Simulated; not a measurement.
**HfMoO4: a bulk modulus from differences**

The cell was found from a structure generator's guess, not taken from experiment.

All numbers below come from DFT PBE, scalar-relativistic, plane waves, PAW. Cutoff 420 eV, Γ-centred 6×6×10 mesh (6-atom cell), Gaussian smearing of 0.10 eV, collinear spin.

```cif
data_structure
_symmetry_space_group_name_H-M 'P 1'
_symmetry_Int_Tables_number 1
_cell_length_a 4.7800
_cell_length_b 4.7800
_cell_length_c 3.2234
_cell_angle_alpha 90.000
_cell_angle_beta 90.000
_cell_angle_gamma 90.127
_cell_volume 73.65
loop_
_atom_site_label
_atom_site_type_symbol
_atom_site_fract_x
_atom_site_fract_y
_atom_site_fract_z
_atom_site_occupancy
Hf1 Hf 0.50000 0.50000 0.50000 1
Mo1 Mo 0.00000 0.00000 0.00000 1
O1 O 0.81262 0.18738 0.50000 1
O2 O 0.30155 0.30155 0.00000 1
O3 O 0.69845 0.69845 0.00000 1
O4 O 0.18738 0.81262 0.50000 1
```

The cell was set to several volumes, with shape and atoms relaxed at each where symmetry leaves them free. Pressure is positive in compression, and energies count from the lowest row. No row has a gap on its mesh.

```
row  V (Å³/atom)  P (GPa)  ΔE (meV/atom)  largest moment (μB)
  1       10.802    35.57          145.7                 0.99
  2       11.170        ?              ?                    ?
  3       11.539    14.90           32.3                 1.06
  4       11.907     6.82            7.6                 1.09
  5       12.275    -0.01            0.0                 1.13
  6       12.643    -5.77            6.8                 1.16
  7       13.012   -10.56           25.7                 1.18
  8       13.503   -15.61           66.1                 1.21
```

**Question.** Find B = −V·ΔP/ΔV from rows 4 and 6 and from rows 1 and 3, and from the two its slope B′ and its value B0 at zero pressure.

**Answer.** Rows 4 and 6 give −(11.907 + 12.643)/2 × (-5.77 − (6.82))/(12.643 − 11.907) = 210.0 GPa at a mean pressure of 0.53 GPa. Rows 1 and 3 give −(10.802 + 11.539)/2 × (14.90 − (35.57))/(11.539 − 10.802) = 313.3 GPa at a mean pressure of 25.23 GPa. So B′ = (313.3 − 210.0)/(25.23 − (0.53)) = 4.18 and B0 = 210.0 − 4.18 × (0.53) = 207.8 GPa. A third-order Birch–Murnaghan fit to all the energies gives B0 = 207.1 GPa and B′ = 4.7.

**Question.** Estimate the pressure and energy of row 2.

**Answer.** From row 5, V0 = 12.275 × (1 + (-0.01)/207.8) = 12.274 Å³/atom. Murnaghan's form P = (B0/B′)·[(V0/V)^B′ − 1] gives (207.8/4.18) × [(12.274/11.170)^4.18 − 1] = 24.00 GPa; the computed pressure is 24.40 GPa, so the estimate is off by -0.40 GPa. The work of compression from row 3, with the mean of the two pressures, gives ΔE = 32.3 + (24.00 + 14.90)/2 × (11.539 − 11.170)/160.2 × 1000 = 77.1 meV/atom (1 eV/Å³ = 160.2 GPa); the computed value is 77.2 meV/atom. Its largest moment is 1.02 μB.

These runs have no spin–orbit coupling, which can matter for Hf. Another magnetic order may lie lower. All volumes keep the k mesh of the relaxed cell. Symmetry constrained the relaxation, so the result can be a saddle point.

Wall-clock times with 6 atoms in the input, where recorded: PBE cell relaxation (2 runs), 17 to 59 s each; PBE fixed-volume relaxation (7 runs), 64 to 93 s each. They ran on one thread of Intel Xeon 6975P-C (Granite Rapids). Launch command: `dft run input.yaml --threads 1 --pin off --max-ram 2560MiB --backend cpu --events-out ev --progress --plain --runs-dir out`. This isn't a like-for-like benchmark. The hosts were shared, and the program was a development build.
